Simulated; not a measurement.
Method: DFT PBE, scalar-relativistic, plane waves, PAW. All cells share a 420 eV cutoff and Γ-centred k meshes spaced about 0.3 Å⁻¹ or finer (0.25 for metals, 2π included). No spin polarisation.

Relaxed forms of Sn2HBr3:

Cell 1.

```
Sn H Br
1.0
     4.32028    0.00000    0.00000
     1.94371    5.73202    0.00000
     0.06862    1.50239    8.34594
Sn H Br
2 1 3
Direct
  0.48869 0.05886 0.45987
  0.95414 0.89781 0.11552
  0.58313 0.91398 0.26937
  0.46978 0.07500 0.88609
  0.86474 0.32873 0.22416
  0.13953 0.72563 0.54499
```

Cell 2.

```
Sn H Br
1.0
     4.14720    0.00000    0.00000
    -2.07360    3.59158    0.00000
     0.00000    0.00000   12.90115
Sn H Br
2 1 3
Direct
  0.33333 0.66667 0.72860
  0.33333 0.66667 0.30346
  0.00000 0.00000 0.34693
  0.66667 0.33333 0.58711
  0.66667 0.33333 0.16724
  0.00000 0.00000 0.86665
```

Cell 3.

```
Sn H Br
1.0
     4.69296    0.00000    0.00000
     0.00000    1.88202   10.02887
     0.00000   -1.88202   10.02887
Sn H Br
2 1 3
Cartesian
  0.0000 0.0000 2.8712
  2.3465 0.0000 17.6824
  0.0000 0.0000 13.8651
  2.3465 0.0000 5.4787
  0.0000 0.0000 8.4727
  2.3465 0.0000 11.7987
```

Cell 4.

```
Sn H Br
1.0
     8.35579    0.00000    0.00000
     0.00000    4.22646    0.00000
    -0.40046    0.00000   10.67253
Sn H Br
4 2 6
Cartesian
  0.6596 3.1698 8.9902
  7.2958 1.0566 1.6823
  5.3568 3.1698 5.2828
  2.5985 1.0566 5.3897
  4.6214 1.0566 5.1522
  3.3340 3.1698 5.5203
  1.5328 1.0566 0.5128
  6.4225 3.1698 10.1598
  4.6745 3.1698 2.6839
  3.2808 1.0566 7.9886
  0.0349 3.1698 3.4775
  7.9205 1.0566 7.1950
```

Question: How do gap and energy differ between these forms?

Answer: Gaps on the mesh: 1.93 eV for cell 1, 1.59 eV for cell 4, 0.41 eV for cell 2, none for cell 3. Lowest in energy is cell 1; cell 4 lies 24 meV/atom higher, cell 2 lies 102 meV/atom higher and cell 3 lies 144 meV/atom higher. The lowest form also has the widest gap. Counting Br or H atoms around Sn (for each partner element, those within 1.25 times its shortest distance or 1.15 times the sum of covalent radii, where it is the nearest in units of that sum or under 1.3; a plus sign parts groups by distance over the sum of covalent radii; a slash parts the counts of unlike sites): cell 1 (P1, 34.4 Å³/atom) has Sn 4/5; cell 2 (P3m1, 32.0 Å³/atom) has Sn 3/6; cell 3 (Amm2, 29.5 Å³/atom) has Sn 6/8; cell 4 (P2_1/m, 31.4 Å³/atom) has Sn 1+3/5+2.

Gaps are read on each cell's k mesh and can be smaller between its points; Kohn–Sham gaps at this level usually fall short of measured ones, and a small gap can close altogether. Weakly bound directions are ill-defined at this level, which has no dispersion term (P1, P3m1, Amm2, P2_1/m), and this can change margins and order among such cells. With hydrogen, zero-point motion can shift such differences by 10 meV/atom or more. With atoms moved at random, cell 1 came back. Cell 2, cell 3 and cell 4 had no clear such test and can be saddle points. Some structure types and database cells were kept out of the candidates from the start, so a known form may be missing.

Cost: 4 of the runs behind this (PBE cell relaxation; inputs of 6 to 12 atoms) took 56 s to 21 min of wall time each, on 1 to 4 threads of Intel Xeon at 2.5 GHz (Skylake/Cascade Lake). Launch command of the longest: `dft run input.yaml --threads 1 --pin off --max-ram 2560MiB --backend cpu --events-out ev --progress --plain --runs-dir out`. The hosts were shared with other jobs. The program was a development build.
